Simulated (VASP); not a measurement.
# Settings for Ca: surface energy

Ca, slab, 7 atoms in the cell. LDA; PAW potentials Ca_sv (LDA set). VASP 6.6.1.

Wanted: surface energy, atoms not relaxed within 0.02 J/m²; face levels within 0.04 eV.

Crystal: Ca, Fm-3m; Face: (1 1 1); Starting cell: bulk cell relaxed first with the same functional.

Face levels: vacuum level at each face, counted from the Fermi level.

The series start from vacuum (Å): 12; k spacing (1/Å): 0.25; Smearing SIGMA (eV): 0.1; Cutoff ENCUT (eV): 340; SCF threshold EDIFF (eV): 1e-6; PREC: Accurate; ALGO: Normal; atomic planes: 3. Each series keeps the choices made before it, and each single choice may use up half of a tolerance. Times cover all steps of a run.

## Vacuum (Å)

| Vacuum (Å) | Surface energy, atoms not relaxed (J/m²) | Face levels, largest deviation (eV) | Time (s) |
|---|---|---|---|
| 5 | 0.309 | 0.076 | 14 |
| 7 | 0.522 | 0.120 | 15 |
| 9 | 0.552 | 0.108 | 16 |
| 12 | 0.550 | 0.041 | 19 |
| 15 | 0.550 | 0.003 | 20 |
| 20 (reference) | 0.550 | 0.000 | 23 |

Chosen: 15, the loosest value from which every tighter one stays within half of the tolerance.

## k spacing (1/Å)

| k spacing (1/Å) | Surface energy, atoms not relaxed (J/m²) | Face levels, largest deviation (eV) | Time (s) |
|---|---|---|---|
| 0.6 | 0.591 | 0.040 | 10 |
| 0.45 | 0.564 | 0.085 | 13 |
| 0.35 | 0.558 | 0.039 | 15 |
| 0.25 | 0.550 | 0.017 | 20 |
| 0.2 | 0.560 | 0.027 | 28 |
| 0.15 | 0.561 | 0.002 | 37 |
| 0.12 (reference) | 0.557 | 0.000 | 33 |

Chosen: 0.15.

## Smearing SIGMA (eV)

| Smearing SIGMA (eV) | Surface energy, atoms not relaxed (J/m²) | Face levels, largest deviation (eV) | Time (s) |
|---|---|---|---|
| 0.4 | 0.563 | 0.020 | 37 |
| 0.3 | 0.564 | 0.025 | 36 |
| 0.2 | 0.563 | 0.027 | 36 |
| 0.1 | 0.561 | 0.012 | 37 |
| 0.05 (reference) | 0.560 | 0.000 | 37 |

Chosen: 0.1.

These runs use the 13 × 13 × 1 mesh, and narrower widths need denser meshes.

## Cutoff ENCUT (eV)

| Cutoff ENCUT (eV) | Surface energy, atoms not relaxed (J/m²) | Face levels, largest deviation (eV) | Time (s) |
|---|---|---|---|
| 210 | 0.570 | 0.023 | 25 |
| 260 | 0.562 | 0.003 | 31 |
| 300 | 0.561 | 0.002 | 34 |
| 340 | 0.561 | 0.001 | 37 |
| 400 | 0.561 | 0.000 | 70 |
| 480 (reference) | 0.561 | 0.000 | 79 |

Chosen: 260.

## SCF threshold EDIFF (eV)

| SCF threshold EDIFF (eV) | Surface energy, atoms not relaxed (J/m²) | Face levels, largest deviation (eV) | Time (s) |
|---|---|---|---|
| 0.001 | 0.562 | 0.116 | 20 |
| 0.0001 | 0.562 | 0.019 | 23 |
| 1e-5 | 0.562 | 0.007 | 26 |
| 1e-6 | 0.562 | 0.000 | 31 |
| 1e-7 (reference) | 0.562 | 0.000 | 35 |

Chosen: 0.0001.

## PREC

| PREC | Surface energy, atoms not relaxed (J/m²) | Face levels, largest deviation (eV) | Time (s) |
|---|---|---|---|
| Accurate | 0.562 | 0.000 | 23 |
| Normal | 0.562 | 0.004 | 13 |

Chosen: Normal, the fastest of those that stay within half of the tolerance.

## ALGO

| ALGO | Surface energy, atoms not relaxed (J/m²) | Face levels, largest deviation (eV) | Time (s) |
|---|---|---|---|
| Normal | 0.562 | 0.000 | 13 |
| Fast | 0.562 | 0.001 | 15 |
| All | 0.562 | 0.022 | 18 |

Chosen: Normal; no other choice that stays within half of the tolerance saves 30 % of the time.

All of these runs have EDIFF = 0.0001, as chosen above, so part of the differences may be unfinished self-consistency or another electronic state.

## Atomic planes

| Atomic planes | Surface energy, atoms not relaxed (J/m²) | Face levels, largest deviation (eV) | Time (s) |
|---|---|---|---|
| 2 | 0.547 | 0.065 | 10 |
| 3 | 0.562 | 0.047 | 13 |
| 4 | 0.563 | 0.012 | 15 |
| 5 | 0.564 | 0.021 | 18 |
| 7 (reference) | 0.566 | 0.000 | 32 |

Chosen: 7; the next looser run is off by more than half of the tolerance, so convergence isn't shown beyond this value.

## All choices together

| Input | Surface energy, atoms not relaxed (J/m²) | Face levels, largest deviation (eV) | Time (s) |
|---|---|---|---|
| program defaults, thin vacuum, coarse mesh (naive) | 0.582 | 0.011 | 2.9 |
| chosen settings | 0.566 | 0.004 | 43 |
| reference settings throughout | 0.566 | 0.000 | 389 |

The chosen settings stay within the tolerance of the reference run, but the reference itself isn't shown to be converged in: atomic planes.

Values of the reference run: Face levels: 3.094, 3.094 eV.

The joint check then changed SCF threshold EDIFF (eV) from 0.0001 to 1e-5, and the input below holds these values.

## The input

INCAR.step1:
```
SYSTEM = Ca
PREC     = Normal         ! precision mode
ENCUT    = 260            ! plane-wave cutoff, eV
EDIFF    = 1E-5           ! SCF threshold, eV
ISMEAR   = 1              ! smearing method
SIGMA    = 0.1            ! smearing width, eV
LREAL    = .FALSE.        ! projectors in reciprocal space
LASPH    = .TRUE.         ! aspherical terms in the spheres
ALGO     = Normal         ! electronic algorithm
NELM     = 120            ! most SCF steps
LWAVE    = .FALSE.        ! write WAVECAR
LCHARG   = .FALSE.        ! write CHGCAR
GGA      = CA             ! functional
KPAR     = 4             
```

INCAR.step2, as INCAR.step1 but for:
```
+ LVHAR = .TRUE.
+ LVACPOTAV = .TRUE.
+ LDIPOL = .TRUE.
+ IDIPOL = 3
+ DIPOL = 0.5 0.5 0.5
```

KPOINTS.step1:
```
Automatic mesh
0
Gamma
  13 13 17
  0 0 0
```

KPOINTS.step2:
```
Automatic mesh
0
Gamma
  13 13 1
  0 0 0
```

POSCAR.step1:
```
Ca
1.0
    3.7728915550      0.0000000000      0.0000000000
   -1.8864457775      3.2674199323      0.0000000000
    1.8864457775      1.0891399774      3.0805530548
Ca
1
Direct
    0.0000000000      0.0000000000      0.0000000000
```

POSCAR.step2:
```
Ca
1.0
    3.7728915550      0.0000000000      0.0000000000
   -1.8864457775      3.2674199323      0.0000000000
    0.0000000000      0.0000000000     33.4833183315
Ca
7
Direct
    0.3333333333      0.1666666667      0.2239921362
    0.0000000000      0.5000000000      0.3159947575
    0.6666666667      0.8333333333      0.4079973788
    0.3333333333      0.1666666667      0.5000000000
    0.0000000000      0.5000000000      0.5920026212
    0.6666666667      0.8333333333      0.6840052425
    0.3333333333      0.1666666667      0.7760078638
```

Commands (each step's output is kept before the next begins):
```
cat potpaw_LDA.64/Ca_sv/POTCAR > POTCAR
cp INCAR.step1 INCAR
cp KPOINTS.step1 KPOINTS
cp POSCAR.step1 POSCAR
mpirun -np 4 vasp_std > vasp.out
rm WAVECAR CHG
cp INCAR.step2 INCAR
cp KPOINTS.step2 KPOINTS
cp POSCAR.step2 POSCAR
mpirun -np 4 vasp_std > vasp.out
```

The naive input happens to agree within the tolerance here, in 2.9 s.

Limits: The atoms keep their starting positions, so the number serves for convergence, not as the relaxed result; at EDIFF = 0.0001 the algorithms or programs end up to 0.6 times the tolerance apart, so a tighter threshold is safer.

The chosen input took VASP 6.6.1 43 s on 4 cores (Intel Xeon Platinum 8259CL @ 2.50GHz (Skylake/Cascade Lake)), a shared host.

## An input that fails: vacuum of 2 to 3 Å, thinner than a layer of the crystal

It runs to its end, but against the unchanged starting input it is off by 0.097 J/m² in the surface energy, atoms not relaxed, 5.947 eV in the face levels.

Vacuum (Å): 12 becomes 2.

Changes against the starting input:
```
(POSCAR.step2)
-    0.0000000000      0.0000000000     18.1611061104
+    0.0000000000      0.0000000000      8.1611061104
-    0.3333333333      0.1666666667      0.3303763528
+    0.3333333333      0.1666666667      0.1225324100
-    0.6666666667      0.8333333333      0.6696236472
+    0.6666666667      0.8333333333      0.8774675900
```
